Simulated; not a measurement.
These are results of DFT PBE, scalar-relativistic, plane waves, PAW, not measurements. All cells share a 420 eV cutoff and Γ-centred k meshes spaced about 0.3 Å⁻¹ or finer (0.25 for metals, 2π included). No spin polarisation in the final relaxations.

All energies are static (0 K, no zero-point motion). All come from trial cells, and lower structures may exist.

Problem. These unrelaxed guesses for Li4SiN2 are each relaxed within their symmetry. Order them by the energy at which they end, lowest first.
A.

```xyz
7
Lattice="5.7614 -1.3187 0.0000 5.7614 1.3187 0.0000 -1.6997 0.0000 4.4755" Properties=species:S:1:pos:R:3 pbc="T T T"
Li    5.5478    0.0000    4.3198
Li    4.2753    0.0000    0.1557
Li    0.9187    0.0000    2.1933
Li    8.9044    0.0000    2.2822
Si    4.9115    0.0000    2.2378
N     2.4965    0.0000    0.8653
N     7.3266    0.0000    3.6103
```

B.

```xyz
7
Lattice="5.6067 -1.5403 0.0000 5.6067 1.5403 0.0000 -2.4721 0.0000 4.6631" Properties=species:S:1:pos:R:3 pbc="T T T"
Li    4.6227    0.0000    4.4547
Li    0.2329    0.0000    2.1267
Li    4.0768    0.0000    0.2284
Li    8.4199    0.0000    2.4427
Si    1.9509    0.0000    3.0410
N     4.3381    0.0000    2.3780
N     8.7189    0.0000    4.5794
```

C.

```xyz
7
Lattice="1.8000 1.0392 6.8667 -1.8000 1.0392 6.8667 0.0000 -2.0785 6.8667" Properties=species:S:1:pos:R:3 pbc="T T T"
Li    0.0000    0.0000    5.1088
Li    0.0000    0.0000    8.6108
Li    0.0000    0.0000   15.4912
Li    0.0000    0.0000   11.9892
Si    0.0000    0.0000    0.0000
N     0.0000    0.0000    1.7510
N     0.0000    0.0000   18.8490
```

D.

```xyz
7
Lattice="-1.8500 2.7000 3.8500 1.8500 -2.7000 3.8500 1.8500 2.7000 -3.8500" Properties=species:S:1:pos:R:3 pbc="T T T"
Li    0.0000    1.3500    3.0800
Li    1.8500    1.3500   -0.7700
Li    1.8500   -1.0800    2.1560
Li    1.8500    1.0800    2.1560
Si    0.0000    0.0000    0.0000
N     0.0000    1.4040    1.0010
N     0.0000    3.9960    1.0010
```

Solution. B (ends in Cm, 0 meV/atom), C (ends in R-3m, 52 meV/atom), A (ends in C2/m, 93 meV/atom), D (ends in Imm2, 108 meV/atom).

With atoms moved at random, R-3m (by 132 meV/atom) and C2/m (by 115 meV/atom) fell into a lower structure. Without a clear test, and held by symmetry: Cm and Imm2.

Some structure types and database cells were kept out of the candidates from the start, so a known form may be missing.

Cost: 8 of the runs behind this (inputs of 7 atoms; 1 unconverged or failed) lasted 13 s to 1.9 min of wall time each (median 44 s), on one thread of Intel Xeon 6975P-C (Granite Rapids). Launch command: `dft run input.yaml --threads 1 --pin off --max-ram 2560MiB --backend cpu --events-out ev --progress --plain --runs-dir out`. The hosts were shared with other jobs. The program was a development build.
